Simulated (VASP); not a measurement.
# CaB4 (I4/mmm) in VASP: settings compared

The runs below take CaB4 through relaxation of cell and atoms, with PBE, RPBE.

Program: VASP 6.6.1. These are calculated values, not measurements. Logs are shortened: lines on timing, memory, paths and dates and some standing lists are left out, and cuts for length are marked.

## (1) Starting point

It takes space group I4/mmm (No. 139, tetragonal). The conventional cell has a = 6.169 Å, b = 6.169 Å, c = 2.890 Å, α = 90.00°, β = 90.00°, γ = 90.00°. Around Ca (site symmetry 4/mmm) lie 8 B at 2.67 Å and 2 Ca at 2.89 Å. B (site symmetry m2m) is surrounded by 5 B at 1.68 to 1.87 Å.

The cell was built by a generator and needn't be a form met in nature.

## (2) Relaxation of cell and atoms, PBE

Contents of INCAR:

```
ALGO = Normal
EDIFF = 1E-7
EDIFFG = -0.02
ENCUT = 600
GGA = PE
IBRION = 2
ISIF = 3
ISMEAR = 0
LASPH = T
LCHARG = F
LREAL = F
LWAVE = F
NELM = 60
NSW = 60
PREC = Accurate
SIGMA = 0.05
```

Contents of KPOINTS:

```
k-points
0
Gamma
  10 10 10
```

Contents of POSCAR:

```
CaB4
1.0
   -3.0843200000      3.0843200000      1.4448500000
    3.0843200000     -3.0843200000      1.4448500000
    3.0843200000      3.0843200000     -1.4448500000
Ca B
1 4
Direct
    0.0000000000      0.0000000000      0.0000000000
    0.5000000000      0.1365600000      0.6365600000
    0.1365600000      0.5000000000      0.6365600000
    0.5000000000      0.8634400000      0.3634400000
    0.8634400000      0.5000000000      0.3634400000
```

Potentials or basis: VASP PAW PBE potentials, release 64 (Ca_sv, B).

Run with:

```console
> cat potpaw_PBE.64/Ca_sv/POTCAR potpaw_PBE.64/B/POTCAR > POTCAR
> mpirun -np 1 vasp_std > vasp.out
```

OUTCAR:

```text
EDIFF = 1E-7
   EDIFFG = -0.02
   ENCUT = 600
   GGA = PE
   IBRION = 2
   ISIF = 3
   ISMEAR = 0
   LASPH = T
   LREAL = F
   NELM = 60
   NSW = 60
   PREC = Accurate

 ion  position               nearest neighbor table
   1  0.000  0.000  0.000-   5 2.67   4 2.67   2 2.67   3 2.67   5 2.67   4 2.67   2 2.67   3 2.67

   2  0.500  0.137  0.637-   4 1.68   5 1.87   5 1.87   3 1.87   3 1.87   1 2.67   1 2.67
   3  0.137  0.500  0.637-   5 1.68   4 1.87   4 1.87   2 1.87   2 1.87   1 2.67   1 2.67
   4  0.500  0.863  0.363-   2 1.68   3 1.87   3 1.87   5 1.87   5 1.87   1 2.67   1 2.67
   5  0.863  0.500  0.363-   3 1.68   2 1.87   2 1.87   4 1.87   4 1.87   1 2.67   1 2.67

  LATTYP: Found a body centered tetragonal cell.
 ALAT       =     6.1686400000
 C/A-ratio  =     0.4684500960

  Lattice vectors:

 A1 = (  -3.0843200000,   3.0843200000,   1.4448500000)
 A2 = (   3.0843200000,  -3.0843200000,   1.4448500000)
 A3 = (   3.0843200000,   3.0843200000,  -1.4448500000)

Analysis of symmetry for initial positions (statically):
=====================================================================
 Subroutine PRICEL returns:
 Original cell was already a primitive cell.

 Routine SETGRP: Setting up the symmetry group for a
 body centered tetragonal supercell.

 Subroutine GETGRP returns: Found 16 space group operations
 (whereof 16 operations were pure point group operations)
 out of a pool of 16 trial point group operations.

The static configuration has the point symmetry D_4h.

Analysis of symmetry for dynamics (positions and initial velocities):
=====================================================================
 Subroutine PRICEL returns:
 Original cell was already a primitive cell.

 Routine SETGRP: Setting up the symmetry group for a
 body centered tetragonal supercell.

 Subroutine GETGRP returns: Found 16 space group operations
 (whereof 16 operations were pure point group operations)
 out of a pool of 16 trial point group operations.

The dynamic configuration has the point symmetry D_4h.

 Subroutine INISYM returns: Found 16 space group operations
 (whereof 16 operations are pure point group operations),
 and found     1 'primitive' translations

----------------------------------------------------------------------------------------

                                     Primitive cell

  volume of cell :      54.9796

  direct lattice vectors                    reciprocal lattice vectors
    -3.084320000  3.084320000  1.444850000     0.000000000  0.162110287  0.346056684
     3.084320000 -3.084320000  1.444850000     0.162110287  0.000000000  0.346056684
     3.084320000  3.084320000 -1.444850000     0.162110287  0.162110287  0.000000000

  length of vectors
     4.594959330  4.594959330  4.594959330     0.382145226  0.382145226  0.229258566

  position of ions in fractional coordinates (direct lattice)
     0.000000000  0.000000000  0.000000000
     0.500000000  0.136560000  0.636560000
     0.136560000  0.500000000  0.636560000
     0.500000000  0.863440000  0.363440000
     0.863440000  0.500000000  0.363440000

  ion indices of the primitive-cell ions
   primitive index   ion index
                 1           1
                 2           2
                 3           3
                 4           4
                 5           5

----------------------------------------------------------------------------------------

 KPOINTS: k-points

Automatic generation of k-mesh.
 Grid dimensions read from file:
 generate k-points for:   10   10   10

 Generating k-lattice:

  Cartesian coordinates                     Fractional coordinates (reciprocal lattice)
     0.000000000  0.016211029  0.034605668     0.100000000  0.000000000  0.000000000
     0.016211029  0.000000000  0.034605668     0.000000000  0.100000000  0.000000000
     0.016211029  0.016211029  0.000000000     0.000000000  0.000000000  0.100000000

  Length of vectors
     0.038214523  0.038214523  0.022925857

  Shift w.r.t. Gamma in fractional coordinates (k-lattice)
     0.000000000  0.000000000  0.000000000

 Subroutine IBZKPT returns following result:
 ===========================================

 Found    102 irreducible k-points:

 Following reciprocal coordinates:
            Coordinates               Weight
  0.000000  0.000000  0.000000      1.000000
  0.100000  0.000000 -0.000000      8.000000
  0.200000  0.000000 -0.000000      8.000000
  0.300000 -0.000000  0.000000      8.000000
  0.400000 -0.000000  0.000000      8.000000
  0.500000 -0.000000  0.000000      4.000000
[... 16 lines left out ...]
  0.300000  0.300000  0.000000      8.000000
  0.400000  0.300000  0.000000     16.000000
 [... further k-points ...]
   k-points           NKPTS =    102   k-points in BZ     NKDIM =    102   number of bands    NBANDS=     15
   number of dos      NEDOS =    301   number of ions     NIONS =      5
   total plane-waves  NPLWV =  64000
   dimension x,y,z NGX =    40 NGY =   40 NGZ =   40
   dimension x,y,z NGXF=    80 NGYF=   80 NGZF=   80
   ions per type =               1   4
   NGX,Y,Z   is equivalent  to a cutoff of  14.47, 14.47, 14.47 a.u.
   NGXF,Y,Z  is equivalent  to a cutoff of  28.94, 28.94, 28.94 a.u.
 SYSTEM =  unknown system
   PREC   = accura    normal or accurate (medium, high low for compatibility)
   ISTART =      0    job   : 0-new  1-cont  2-samecut
   ICHARG =      2    charge: 1-file 2-atom 10-const
   ISPIN  =      1    spin polarized calculation?
   LNONCOLLINEAR =      F non collinear calculations
   LSORBIT =      F    spin-orbit coupling
   LASPH  =      T    aspherical Exc in radial PAW
   ENCUT  =  600.0 eV  44.10 Ry    6.64 a.u.   9.18  9.18  9.18*2*pi/ulx,y,z
   NELM   =     60;   NELMIN=  2; NELMDL= -5     # of ELM steps
   EDIFF  = 0.1E-06   stopping-criterion for ELM
   LREAL  =      F    real-space projection
   EDIFFG = -.2E-01   stopping-criterion for IOM
   NSW    =     60    number of steps for IOM
   IBRION =      2    ionic relax: 0-MD 1-quasi-New 2-CG
   NFREE  =      1    steps in history (QN), initial steepest desc. (CG)
   ISIF   =      3    stress and relaxation
   ISYM   =      2    0-nonsym 1-usesym 2-fastsym
   POTIM  = 0.5000    time-step for ionic-motion
   TEBEG  =    0.0;   TEEND  =   0.0 temperature during run
   PSTRESS=    0.0 pullay stress
   NELECT =      22.0000    total number of electrons
   NUPDOWN=      -1.0000    fix difference up-down
   EMIN   =  10.00;   EMAX   =-10.00  energy-range for DOS
   EFERMI =   0.00;   METHOD = LEGACY
   ISMEAR =     0;   SIGMA  =   0.05  broadening in eV -4-tet -1-fermi 0-gaus
   EFERMI_NEDOS =   21; number of points for ismear=-14 and -15
   IALGO  =     38    algorithm
   IMIX   =      4    mixing-type and parameters
     AMIX     =   0.40;   BMIX     =  1.00
     AMIX_MAG =   1.60;   BMIX_MAG =  1.00
  volume/ion in A,a.u.               =      11.00        74.20
  Fermi-wavevector in a.u.,A,eV,Ry     =   1.206374  2.279716 19.801068  1.455337
  Thomas-Fermi vector in A             =   2.342043
   LORBIT       =      0    0 simple, 1 ext, 2 COOP (PROOUT), +10 PAW based schemes
   GGA     = PE    functional components
   LHFCALC =     F    Hartree Fock is set to
   AEXX    =    0.0000 exact exchange contribution
   IVDW    =     0    specifies the selected vdW correction
   LEPSILON=     F    determine dielectric tensor
   LRPA    =     F    only Hartree local field effects (RPA)
 conjugate gradient relaxation of ions
 non-spin polarized calculation
 Gauss-broadening in eV      SIGMA  =   0.05
  energy-cutoff  :      600.00
  volume of cell :       54.98
 maximum number of plane-waves:      1855
 NGX is ok and might be reduce to    40
   NGX = 19   NGY = 19   NGZ = 19

--------------------------------------- Ionic step        1  -------------------------------------------

 number of electron      22.0000000 magnetization

 Free energy of the ion-electron system (eV)
  ---------------------------------------------------
  ext. energy  EPLUGINS =         0.00000000
  ---------------------------------------------------
  free energy    TOTEN  =       -25.31421327 eV

  energy without entropy =      -25.31206871  energy(sigma->0) =      -25.31314099

------------------------ aborting loop because EDIFF is reached ----------------------------------------

  FORCE on cell =-STRESS in cart. coord.  units (eV):
  Direction    XX          YY          ZZ          XY          YZ          ZX
  --------------------------------------------------------------------------------------
  -------------------------------------------------------------------------------------
  Total        0.1859440      0.1859440     -0.1248386      0.0000000      0.0000000      0.0000000
  in kB        5.4186511      5.4186511     -3.6379608      0.0000000      0.0000000      0.0000000
  external PRESSURE =       2.3997805 kB  Pullay stress =       0.0000000 kB
[... 102 lines left out ...]
  energy  without entropy=      -25.3128953260  energy(sigma->0) =      -25.31393896

--------------------------------------- Ionic step        4  -------------------------------------------

 number of electron      22.0000001 magnetization

 Free energy of the ion-electron system (eV)
  ---------------------------------------------------
  ext. energy  EPLUGINS =         0.00000000
  ---------------------------------------------------
  free energy    TOTEN  =       -25.31529212 eV

  energy without entropy =      -25.31329621  energy(sigma->0) =      -25.31429417

 E-fermi :   4.6714     XC(G=0): -10.7139

 val. band max:        4.6641802818   @ k =   0.1000   0.1000   0.1000
 cond. band min:       4.6956014116   @ k =  -0.4000   0.2000   0.1000
 fundamental gap:      0.0314211298
 Fermi energy:         4.6714408951

 k-point     1 :       0.0000    0.0000    0.0000
  band No.  band energies     occupation
      1     -34.9275      2.00000
      2     -16.0150      2.00000
      3     -16.0150      2.00000
      4     -15.4754      2.00000
      5     -10.5515      2.00000
      6      -1.3242      2.00000
      7      -1.3242      2.00000
      8      -0.2093      2.00000
      9       0.7658      2.00000
     10       1.4626      2.00000
     11       3.7659      2.00000
     12       7.3286      0.00000
     13       7.9099      0.00000
     14       7.9099      0.00000
     15       8.2377      0.00000
[... 397 lines left out ...]
 k-point    24 :       0.4000    0.3000    0.0000
  band No.  band energies     occupation
      1     -34.8126      2.00000
      2     -16.2774      2.00000
      3     -15.9332      2.00000
      4     -15.8997      2.00000
      5      -9.1259      2.00000
      6      -3.9198      2.00000
      7      -2.0153      2.00000
      8      -0.9063      2.00000
      9       2.4626      2.00000
     10       3.2782      2.00000
     11       3.5835      2.00000
     12       5.2222      0.00000
     13       6.0228      0.00000
     14       9.0204      0.00000
     15       9.6768      0.00000

 [... further k-points ...]

------------------------ aborting loop because EDIFF is reached ----------------------------------------

  FORCE on cell =-STRESS in cart. coord.  units (eV):
  Direction    XX          YY          ZZ          XY          YZ          ZX
  --------------------------------------------------------------------------------------
  -------------------------------------------------------------------------------------
  Total        0.0144527      0.0144527      0.0310773      0.0000000      0.0000000      0.0000000
  in kB        0.4188489      0.4188489      0.9006444      0.0000000      0.0000000      0.0000000
  external PRESSURE =       0.5794474 kB  Pullay stress =       0.0000000 kB
[... 20 lines left out ...]
  FREE ENERGIE OF THE ION-ELECTRON SYSTEM (eV)
  ---------------------------------------------------
  free  energy   TOTEN  =       -25.3152921189 eV

  energy  without entropy=      -25.3132962143  energy(sigma->0) =      -25.31429417

 reached required accuracy - stopping structural energy minimisation
```

Run time: 3.4 min. Hardware: 1 thread of Intel Xeon 6975P-C (Granite Rapids), shared host; peak memory 0.3 GiB.

What came out:

```
Free energy                            : -25.3153 eV
Relaxed volume                         : 11.06 Å³/atom
Relaxed cell                           : a = 4.611 Å, b = 4.611 Å, c = 4.611 Å, α = 95.60°, β = 95.60°, γ = 143.60°
Space group after relaxing (to 0.05 Å) : I4/mmm (No. 139)
Energy gained by relaxing              : 0.2 meV/atom
Ionic steps                            : 4
Pressure after relaxing                : 0.1 GPa
Largest force after relaxing           : 0.016 eV/Å
Band gap on the k mesh                 : none (metal or under the smearing width)
```

Forces in eV/Å, atoms in the order of the input:
```
Ca   0.000  0.000  0.000
B   -0.016  0.000  0.000
B    0.000 -0.016  0.000
B    0.016  0.000  0.000
B    0.000  0.016  0.000
```

Step by step:
| step | energy change (eV) | largest force (eV/Å) | pressure (GPa) | volume (Å³) |
| --- | --- | --- | --- | --- |
| 1 | 0.0000 | 0.0031 | 0.24 | 54.98 |
| 2 | -0.0006 | 0.0364 | 0.08 | 55.11 |
| 3 | -0.0008 | 0.0647 | -0.05 | 55.22 |
| 4 | -0.0011 | 0.0159 | 0.06 | 55.28 |

Final structure:
```
Ca B
1.0
    -3.09760    3.09760    1.44042
     3.09760   -3.09760    1.44042
     3.09760    3.09760   -1.44042
Ca B
1 4
Direct
  0.00000 0.00000 0.00000
  0.50000 0.13620 0.63620
  0.13620 0.50000 0.63620
  0.50000 0.86380 0.36380
  0.86380 0.50000 0.36380
```

## (3) Relaxation of cell and atoms, RPBE

Contents of INCAR:

```
SYSTEM = CaB4
PREC = Accurate ; ENCUT = 600
EDIFF = 1E-6 ; ISMEAR = 0
SIGMA = 0.05 ; LREAL = .False.
LASPH = .True. ; NELM = 80
ALGO = Normal ; ISIF = 3
LWAVE = .False. ; LCHARG = .False.
GGA = RP ; IBRION = 2
NSW = 60 ; EDIFFG = -0.01
```

Contents of KPOINTS:

```
Automatic mesh
0
Gamma
  10 10 10
  0 0 0
```

POSCAR is that of step 2.

Potentials or basis: VASP PAW PBE potentials, release 64 (Ca_sv, B).

Run with:

```console
> cat potpaw_PBE.64/Ca_sv/POTCAR potpaw_PBE.64/B/POTCAR > POTCAR
> mpirun -np 1 vasp_std > vasp.out
```

Run time: 5.1 min. Hardware: 1 thread of Intel Xeon 6975P-C (Granite Rapids), shared host; peak memory 0.3 GiB.

The run converged. Its results:

* Free energy: -23.8516 eV
* Relaxed volume: 11.43 Å³/atom
* Relaxed cell: a = 4.675 Å, b = 4.675 Å, c = 4.675 Å, α = 95.49°, β = 95.49°, γ = 143.97°
* Space group after relaxing (to 0.05 Å): I4/mmm (No. 139)
* Energy gained by relaxing: 4.6 meV/atom
* Ionic steps: 7
* Pressure after relaxing: 0.1 GPa
* Band gap on the k mesh: none (metal or under the smearing width)

The path:
| step | energy change (eV) | largest force (eV/Å) | pressure (GPa) | volume (Å³) |
| --- | --- | --- | --- | --- |
| 1 | 0.0000 | 0.1287 | 3.43 | 54.98 |
| 2 | -0.0121 | 0.3404 | -0.90 | 56.87 |
| 3 | -0.0150 | 0.2048 | 0.38 | 56.29 |
| 4 | -0.0205 | 0.0233 | -0.06 | 56.88 |
| 5 | -0.0208 | 0.0278 | -0.16 | 57.03 |
| 6 | -0.0225 | 0.0120 | -0.04 | 57.10 |
| 7 | -0.0229 | 0.0015 | 0.06 | 57.14 |

Final structure:
```xyz
5
Lattice="-3.1435 3.1435 1.4457 3.1435 -3.1435 1.4457 3.1435 3.1435 -1.4457" Properties=species:S:1:pos:R:3 pbc="T T T"
Ca    0.0000    0.0000    0.0000
B     0.8513    3.1435    0.0000
B     3.1435    0.8513    0.0000
B     2.2922    0.0000    1.4457
B     0.0000    2.2922    1.4457
```

Levels at points of the mesh, in eV from the Fermi level:
| k point | band 8 | band 9 | band 10 | band 11 | band 12 | band 13 | band 14 | band 15 |
| --- | --- | --- | --- | --- | --- | --- | --- | --- |
| (0.00, 0.00, 0.00) | -4.81 | -3.80 | -3.09 | -0.92 | 2.61 | 3.15 | 3.15 | 3.43 |
| (0.50, 0.00, 0.00) | -4.48 | -3.48 | -3.00 | -1.54 | 0.31 | 2.86 | 2.91 | 4.00 |
| (0.50, 0.50, 0.00) | -3.90 | -3.31 | -0.79 | 0.05 | 0.41 | 3.07 | 3.84 | 4.02 |
| (0.50, 0.50, 0.50) | -3.92 | -3.05 | -1.54 | 0.69 | 1.80 | 4.15 | 4.40 | 4.40 |

Caveat: the PAW data sets were made with another functional, which shifts forces and pressure a little.

## (4) For comparison

An earlier run on the cell as given: functional PBE; potentials or basis VASP PAW PBE potentials, release 64 (Ca_sv, B); cutoff 520 eV; k mesh 10 × 10 × 10; occupations fermi-dirac, width 0.05 eV; no spin polarisation.

- Pressure: 0.3 GPa
- Band gap on the k mesh: none (metal or under the smearing width)

## (5) The runs side by side

```tsv
task	level	cell	cutoff (eV)	smearing	gap on the mesh (eV)	pressure (GPa)	relaxed volume (Å³/atom)
relaxation of cell and atoms	PBE	relaxed	600	gaussian 0.05 eV	none	0.1	11.06
relaxation of cell and atoms	RPBE	relaxed	600	gaussian 0.05 eV	none	0.1	11.43
single point	PBE	as given	520	fermi-dirac 0.05 eV	none	0.3	-
```

Alike in all rows: potentials or basis VASP PAW PBE potentials, release 64 (Ca_sv, B); no spin polarisation; k mesh 10 × 10 × 10.

Caveats: the PAW data sets were made with another functional, which shifts forces and pressure a little (some runs).

Absolute energies hang on the potentials; compare differences alone.
